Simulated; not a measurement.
input.yaml

```yaml
crystal:
  lattice:
    - [2.8577117226, 0.0, 0.0]
    - [0.0, 2.8577117226, 0.0]
    - [0.0, 0.0, 2.8577117226]
  atoms:
    - { symbol: Li, position: [0.0, 0.0, 0.0] }
hamiltonian:
  xc: lda
  pseudopotentials:
    kind: paw
    paw:
      Li: "pseudopotentials/Li.paw"
basis:
  ecutwfc: 420
  fft_grid_basis: typed
kpoints:
  mp_grid: { grid: [11, 11, 11], shift: [0, 0, 0] }
magnetization:
  spin_polarized: false
scf:
  occupations: { method: fermi_dirac, width: 0.1 }
relax:
  max_steps: 60
  f_tol: 0.01
  cell: {}
output:
  write_density: true
  write_potential: true
  elf: true
  volumetric_format: npy
```

and its output:

```
Warning: the record states the generating functional pbe (its physics header spells it `PBE`), which answers neither for hamiltonian.xc's functional nor for the lda family's — results may be inconsistent (PPs are generated against a specific XC)
Engine: dft, aarch64-unknown-linux-gnu
Pseudopotentials: kind: paw
Pseudopotential: Li, paw, valence charge 3, recommended cutoff 420 eV (normal) 
Functional definition: SPW92
  exchange = slater_x
  correlation = pw_c
Crystal: 1 atoms, lattice volume = 23.338 Å³
Basis set: ecut = 420 eV, 461 PW (Γ)
Bands: 6, of which v1, the nominal top of the filled ones, is band 2 counted from 1 (1 counted from 0)
Symmetry: 48 space group operations
Space group: Pm-3m (ITA 221), of the structure as read, at distance tolerance 2.9e-5 Å
k-points: 56 of 1331
Non-local potential: Li, projectors of the file, l = 0: 3, l = 1: 2, l = 2: 1
PAW form: soft (Blöchl's): semilocal exchange-correlation on the pseudo side does not see the compensation charge
PAW one-centre angular grid: Li, 110 points (default); XC on 64 Gauss nodes
Initial density: superposition of atomic densities (neutral atoms: chi_scale 0, normalization atom), corrected by the library's trained network
Initial wavefunctions: pseudopotential atomic-orbital guess
Functional: x = slater, c = lda
SCF iter   1: F=—  HF=-201.505078 eV  |F-HF|=—  |Δ(HF+E_count)|=         —  Δρ=4.45e-3  dr2=1.28e-3  ethr=1.77e-3  ⟨swp⟩=3.3  Hψ=2559  notcnv=0
SCF iter   2: F=—  HF=-201.500846 eV  |F-HF|=—  |Δ(HF+E_count)|=   4.23e-3  Δρ=1.73e-3  dr2=1.83e-4  ethr=4.27e-5  ⟨swp⟩=2.1  Hψ=905  notcnv=0  defer=1
SCF iter   3: F=—  HF=-201.500151 eV  |F-HF|=—  |Δ(HF+E_count)|=   6.95e-4  Δρ=6.13e-5  dr2=7.57e-7  ethr=6.09e-6  ⟨swp⟩=2.0  Hψ=421  notcnv=0  defer=1
SCF iter   4: F=—  HF=-201.500152 eV  |F-HF|=—  |Δ(HF+E_count)|=   1.26e-6  Δρ=6.01e-6  dr2=5.46e-9  ethr=2.52e-8  ⟨swp⟩=1.6  Hψ=364  notcnv=0  defer=1
iter 5 did not close the SCF: its close was put off for the readings that it lacked (scf_convergence_deferred on its scf_iter line)
SCF iter   5: F=-201.500152 eV  HF=-201.500152 eV  |F-HF|=1.69e-11  |Δ(HF+E_count)|=   8.70e-9  Δρ=2.64e-7  dr2=1.50e-11  ethr=1.82e-10  ⟨swp⟩=1.6  Hψ=365  notcnv=0  defer=1
SCF iter   6: F=-201.500152 eV  HF=-201.500152 eV  |F-HF|=5.68e-14  |Δ(HF+E_count)|=  1.94e-11  Δρ=2.40e-9  dr2=5.55e-16  ethr=1.00e-12  ⟨swp⟩=2.5  Hψ=986  notcnv=0
SCF 1 converged in 6 iterations: F = -201.500152 eV  dr2 = 5.55e-16
relax step   1: F+E_penalty+E_count = -201.50015216 eV  Δ(F+E_penalty+E_count) = +0.000e0 eV  max|allowed force component| = 0.000e0 eV/Å  Δτ_max = 0.0000 Å  P = -1.951 GPa  Ω = 23.338 Å³  (6 SCF iters, accepted)
Crystal: 1 atoms, lattice volume = 21.660 Å³
...
Initial wavefunctions: pseudopotential atomic-orbital guess (no wavefunctions were taken with the density)
iter 1 solved again at ethr=1.58e-9 eV; its pass at ethr=3.10e-3 eV (dr2=4.74e-8 eV) is discarded
SCF iter   1: F=—  HF=-201.530842 eV  |F-HF|=—  |Δ(HF+E_count)|=         —  Δρ=4.18e-5  dr2=6.23e-8  ethr=1.58e-9  ⟨swp⟩=2.9  Hψ=3604  notcnv=0
SCF iter   2: F=—  HF=-201.530842 eV  |F-HF|=—  |Δ(HF+E_count)|=   4.70e-8  Δρ=2.21e-5  dr2=1.85e-8  ethr=1.58e-9  ⟨swp⟩=2.0  Hψ=392  notcnv=0
SCF iter   3: F=—  HF=-201.530842 eV  |F-HF|=—  |Δ(HF+E_count)|=   2.26e-8  Δρ=1.30e-6  dr2=7.69e-11  ethr=6.16e-10  ⟨swp⟩=2.0  Hψ=402  notcnv=0
SCF iter   4: F=-201.530842 eV  HF=-201.530842 eV  |F-HF|=0.00e0  |Δ(HF+E_count)|=  6.00e-11  Δρ=3.23e-8  dr2=1.32e-13  ethr=1.00e-12  ⟨swp⟩=4.2  Hψ=789  notcnv=0
SCF 5 converged in 4 iterations: F = -201.530842 eV  dr2 = 1.32e-13
relax step   5: F+E_penalty+E_count = -201.53084212 eV  Δ(F+E_penalty+E_count) = +1.068e-4 eV  max|allowed force component| = 0.000e0 eV/Å  Δτ_max = 0.0000 Å  P = -0.048 GPa  Ω = 19.053 Å³  stress off target by 4.80e-2 GPa  SCF on the basis re-selected at this cell (its energy is not comparable with the rows above)  (4 SCF iters)
basis re-selected at this cell: Δ(F+E_penalty+E_count) = +1.068e-4 eV, ΔP = -0.000 GPa vs the last step (what re-selecting the basis moved, of the pressure what is left beyond the Pulay correction that the steps carried, after the strain that the cell walked since its last selection, with what the two solves' SCF thresholds leave and, on support functions, any second-order correction that the steps lacked; it is no measure of the basis error at this ecutwfc). The dense FFT grid was sized anew with the basis: this SCF ran on 18×18×18 points, the steps before it on 20×20×20, so part of this shift can come from that change (see relax.cell in the input reference). This SCF's stress stands 4.80e-2 GPa from its target on what of the cell is left free (relax.cell.stress_tol is 5.00e-2 GPa) and its largest allowed force component is 0.00e0 eV/Å (relax.f_tol is 1.00e-2 eV/Å): within both
SCF converged after 4 iterations
Free energy (F): -201.530842 eV
Harris-Foulkes:  -201.530842 eV  (|F-HF|=0.00e0)
Internal energy: -201.518239 eV  (E = F + TS)
E sigma→0 (E₀):  -201.524540 eV
Entropy (-TS):   -0.012603 eV (-12.603 meV/atom)
Fermi energy:    1.031735 eV
--- Per-component energies (eV) ---
  E_band       = -89.620143
  E_kinetic    = 21.387447
  E_local      = -131.530009  (includes V_loc(G=0)·N_el)
  E_nonlocal   = -33.061872
  E_hartree    = 38.946440
  E_xc         = -9.946795
  E_vxc        = -12.962000  (∫ρ·V_xc dr)
  E_paw        = -18.478176  (= ΣΔE_a)
  E_vpaw       = -11.346604  (= ΣTr[D̂ρ^β])
  E_aug_tail   = 0.000015  (compensation charges beyond the density's cutoff)
  E_ewald      = -68.835289
  E_smearing   = -0.012603  (= −TS)
  E_closure    = 0.000000  (closes the sum)
  Σ components = -201.530842   (vs F -201.530842, Δ=0.00e0)
--- Forces (eV/Å), atoms counted from 1 ---
  atom   1  Li    -0.00000000    -0.00000000    -0.00000000
  max |Σ_I F_I| component: 2.57e-33 eV/Å
--- Stress (GPa, compression-positive) ---
       -0.048018      -0.000000       0.000000
       -0.000000      -0.048018      -0.000000
        0.000000      -0.000000      -0.048018
  P = ⅓ Tr σ = -0.0480 GPa (-0.480 kbar)
--- Band table (eV; the first three rows and the last of 56) ---
  k-point 0: bands = ["-44.7029", "-2.4434", "13.4206", "13.4206", "13.4206", "16.0461"]
  k-point 1: bands = ["-44.7006", "-2.3199", "11.5135", "13.5713", "13.5713", "16.2161"]
  k-point 2: bands = ["-44.6942", "-1.9530", "8.9914", "14.0146", "14.0146", "16.7245"]
  k-point 55: bands = ["-44.6209", "7.1475", "7.8095", "7.8095", "11.3579", "12.0297"]
--- Relaxed structure (4 steps of the walk, 4 accepted, 1 SCFs on fresh bases) ---
  F+E_penalty+E_count = -201.53084212 eV   max|allowed force component| = 0.000e0 eV/Å   (the final SCF, on the basis selected at the relaxed cell)
  cell:  # Å, volume = 19.0535 Å³
    - [2.6709025641029096, -6.098778157226247e-34, -7.703719777548943e-34]
    - [-9.62964972193618e-35, 2.6709025641029096, 4.81482486096809e-34]
    - [-2.5679065925163143e-34, 4.81482486096809e-34, 2.6709025641029096]
  atoms:
    - { symbol: Li, position: [0.0, 0.0, 0.0] }
```

Cost: the run behind this needed 1.2 s of wall time on 2 threads (processor not recorded). The program was a development build.
